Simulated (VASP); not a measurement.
# Settings for PbTe: band gap

PbTe, Fm-3m (no. 225), 2 atoms in the cell. TB-mBJ; PAW potentials Pb_d, Te (PBE set). VASP 6.6.1.

Wanted: smallest gap over path and mesh within 0.02 eV; direct gap, path and mesh within 0.02 eV.

POSCAR:
```
TePb
1.0
    0.0000000000      3.2310000000      3.2310000000
    3.2310000000      0.0000000000      3.2310000000
    3.2310000000      3.2310000000      0.0000000000
Pb Te
1 1
Direct
    0.0000000000      0.0000000000      0.0000000000
    0.5000000000      0.5000000000      0.5000000000
```

The series start from ENCUT (eV): 520; k mesh: 6 x 6 x 6; Potential files: Pb_d, Te; PREC: Accurate; LASPH: yes; EDIFF (eV): 1e-6; mixing and start: Broyden, LMIXTAU. Each series keeps the choices made before it, and each single choice may use up half of a tolerance. Times cover all steps of a run.

## ENCUT (eV)

| ENCUT (eV) | Smallest gap over path and mesh (eV) | Direct gap, path and mesh (eV) | Time (s) |
|---|---|---|---|
| 300 | 1.121 | 1.121 | 39 |
| 350 | 1.120 | 1.120 | 44 |
| 400 | 1.120 | 1.120 | 42 |
| 450 | 1.120 | 1.120 | 65 |
| 520 | 1.119 | 1.119 | 72 |
| 600 | 1.119 | 1.119 | 82 |
| 700 | 1.118 | 1.118 | 67 |
| 800 (reference) | 1.118 | 1.118 | 84 |

Chosen: 300, the loosest value from which every tighter one stays within half of the tolerance.

## k mesh

| k mesh | Smallest gap over path and mesh (eV) | Direct gap, path and mesh (eV) | Time (s) |
|---|---|---|---|
| 4 x 4 x 4 | 1.118 | 1.118 | 34 |
| 6 x 6 x 6 | 1.121 | 1.121 | 39 |
| 8 x 8 x 8 (reference) | 1.122 | 1.122 | 40 |

Chosen: 4 x 4 x 4.

## Potential files

| Potential files | Smallest gap over path and mesh (eV) | Direct gap, path and mesh (eV) | Time (s) |
|---|---|---|---|
| Pb, Te | 1.140 | 1.140 | 26 |
| Pb_d, Te (reference) | 1.118 | 1.118 | 34 |

Chosen: Pb_d, Te; the one before it in the list is off by more than half of the tolerance.

## PREC

| PREC | Smallest gap over path and mesh (eV) | Direct gap, path and mesh (eV) | Time (s) |
|---|---|---|---|
| Low | 1.126 | 1.126 | 21 |
| Normal | 1.118 | 1.118 | 19 |
| Accurate (reference) | 1.118 | 1.118 | 34 |

Chosen: Low.

## LASPH

| LASPH | Smallest gap over path and mesh (eV) | Direct gap, path and mesh (eV) | Time (s) |
|---|---|---|---|
| no | 1.126 | 1.126 | 10 |
| yes (reference) | 1.126 | 1.126 | 21 |

Chosen: no.

## EDIFF (eV)

| EDIFF (eV) | Smallest gap over path and mesh (eV) | Direct gap, path and mesh (eV) | Time (s) |
|---|---|---|---|
| 0.001 | 1.128 | 1.128 | 8.0 |
| 0.0001 | 1.125 | 1.125 | 8.4 |
| 1e-5 | 1.126 | 1.126 | 8.4 |
| 1e-6 | 1.126 | 1.126 | 10 |
| 1e-7 (reference) | 1.126 | 1.126 | 8.4 |

Chosen: 0.001.

## Mixing and start

| Mixing and start | Smallest gap over path and mesh (eV) | Direct gap, path and mesh (eV) | Time (s) |
|---|---|---|---|
| Broyden, LMIXTAU | 1.128 | 1.128 | 8.0 |
| LMIXTAU off | 1.125 | 1.126 | 7.4 |
| IMIX 1, AMIX 0.2 | 1.125 | 1.125 | 9.8 |
| IMIX 1, AMIX 0.4 | 1.125 | 1.126 | 5.5 |
| AMIX 0.2 | 1.126 | 1.126 | 6.0 |
| ALGO Fast | 1.125 | 1.125 | 6.6 |
| no PBE start | 1.120 | 1.120 | 7.4 |

Chosen: Broyden, LMIXTAU; IMIX 1, AMIX 0.4 would be accurate enough too and is faster here.

## All choices together

| Input | Smallest gap over path and mesh (eV) | Direct gap, path and mesh (eV) |
|---|---|---|
| program defaults, coarse mesh (naive) | 1.137 | 1.137 |
| chosen settings | 1.128 | 1.128 |
| reference settings throughout | 1.119 | 1.119 |

The tolerance is met.

## The input

INCAR.step1:
```
SYSTEM = TePb
ALGO = Normal ; EDIFF = 1E-5
ENCUT = 300 ; GGA = PE
GGA_COMPAT = .FALSE. ; ISIF = 2
ISMEAR = 0 ; KPAR = 4
LASPH = .TRUE. ; LCHARG = .FALSE.
LREAL = .FALSE. ; LWAVE = .TRUE.
NBANDS = 17 ; NELM = 150
PREC = Low ; SIGMA = 0.02
```

INCAR.step2:
```
SYSTEM = TePb
ALGO = Normal ; EDIFF = 0.001
ENCUT = 300 ; GGA_COMPAT = .FALSE.
ISIF = 0 ; ISMEAR = 0
ISTART = 1 ; KPAR = 4
LASPH = .FALSE. ; LCHARG = .FALSE.
LMIXTAU = .TRUE. ; LREAL = .FALSE.
LWAVE = .FALSE. ; METAGGA = MBJ
NBANDS = 17 ; NELM = 300
PREC = Low ; SIGMA = 0.02
```

KPOINTS:
```
Automatic mesh
0
Gamma
  4 4 4
  0 0 0
```

KPOINTS_OPT:
```
path GXWKGLUWLK,UX
4
line-mode
reciprocal
 0.0000000000  0.0000000000  0.0000000000  G
 0.5000000000  0.0000000000  0.5000000000  X

 0.5000000000  0.0000000000  0.5000000000  X
 0.5000000000  0.2500000000  0.7500000000  W

 0.5000000000  0.2500000000  0.7500000000  W
 0.3750000000  0.3750000000  0.7500000000  K

 0.3750000000  0.3750000000  0.7500000000  K
 0.0000000000  0.0000000000  0.0000000000  G

 0.0000000000  0.0000000000  0.0000000000  G
 0.5000000000  0.5000000000  0.5000000000  L

 0.5000000000  0.5000000000  0.5000000000  L
 0.6250000000  0.2500000000  0.6250000000  U

 0.6250000000  0.2500000000  0.6250000000  U
 0.5000000000  0.2500000000  0.7500000000  W

 0.5000000000  0.2500000000  0.7500000000  W
 0.5000000000  0.5000000000  0.5000000000  L

 0.5000000000  0.5000000000  0.5000000000  L
 0.3750000000  0.3750000000  0.7500000000  K

 0.6250000000  0.2500000000  0.6250000000  U
 0.5000000000  0.0000000000  0.5000000000  X
```

Commands (each step's output is kept before the next begins):
```
cat potpaw_PBE.64/Pb_d/POTCAR potpaw_PBE.64/Te/POTCAR > POTCAR
cp INCAR.step1 INCAR
mpirun -np 4 vasp_std > vasp.out
cp INCAR.step2 INCAR
mpirun -np 4 vasp_std > vasp.out
```

The naive input happens to agree within the tolerance here, in 5.9 s.

Limits: Spin-orbit coupling is left out, and with elements this heavy it changes the gap; with a threshold this loose another algorithm can end at slightly other gaps.

The chosen input took VASP 6.6.1 8.0 s on 4 cores (Intel Xeon Platinum 8259CL @ 2.50GHz (Skylake/Cascade Lake)), a shared host.

## An input that fails: ICHARG 11

VASP's message: ERROR: charge density could not be read from file CHGCAR for ICHARG>10.

Changes against the starting input:
```
(step 2)
+ ICHARG = 11
```
